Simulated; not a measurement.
The elements of this relaxed trial crystal are hidden behind letters.

```
lattice vectors (Å)
  -2.0703    2.0703    9.0055
   2.0703   -2.0703    9.0055
   2.0703    2.0703   -9.0055
fractional positions
X 0.8401 0.8401 0.0000
X 0.1599 0.1599 0.0000
Z 0.5000 0.5000 0.0000
Q 0.2500 0.7500 0.5000
Q 0.5690 0.0690 0.5000
Q 0.9310 0.4310 0.5000
```

The calculation used an electronic-structure code, DFT PBE, scalar-relativistic, plane waves, PAW. Plane waves to 420 eV, a 12×12×12 mesh through Γ for the 6-atom cell and 0.10 eV Gaussian smearing; no spin polarisation.

```
Space group                                 : I-4m2 (No. 119)
Conventional cell                           : a = 4.141 Å, c = 18.011 Å
Volume per atom                             : 25.73 Å³
Density                                     : 5.54 g/cm³
Formation energy                            : +0.14 eV/atom
Gap on the 12×12×12 mesh of the 6-atom cell : 0 eV (the bands meet within 0.015 eV)
```

Energies are uncorrected and count from the elements' standard states at the same level.

Task: X is a p-block element of period 4, Z is a p-block element of period 2 and Q is a p-block element of period 5. Which elements are they?

Result: X = Ga, Z = B, Q = Sb, so the formula is Ga2BSb3. Density times volume gives a mean mass of 5.54 × 25.73/1.6605 = 85.8 u per atom, and this set has 85.9 u. Around Ga lie 4 Sb at 2.63–2.64 Å; around B lie 4 Sb at 2.41 Å; Sb on a site of symmetry -4m2 is surrounded by 4 Ga at 2.63 Å; 1 more site not described. Other sets within the hints have nearly the same mass, so mass alone doesn't settle it; this one was computed.

These runs have no spin–orbit coupling, which can matter for Sb. The zero gap may come from the functional, which often closes small gaps, or the cell may be a true semimetal. A structure relaxed within its symmetry needn't be a true minimum. Another cell of Ga2BSb3 relaxed alike, in Cmc2_1, lies 71 meV/atom lower, so this cell isn't the stable form at this level.

Wall times, where recorded: PBE single point (6 atoms), 15 s; PBE cell relaxation (3 runs, 6 to 12 atoms), 96 s to 9.4 min each. They ran on one thread of Arm Neoverse V2. Launch command: `dft run input.yaml --threads 1 --pin off --max-ram 2560MiB --backend cpu --events-out ev --progress --plain --runs-dir out`. The times give a sense of scale, and aren't a controlled comparison. The hosts were shared with other jobs. The program was a development build.
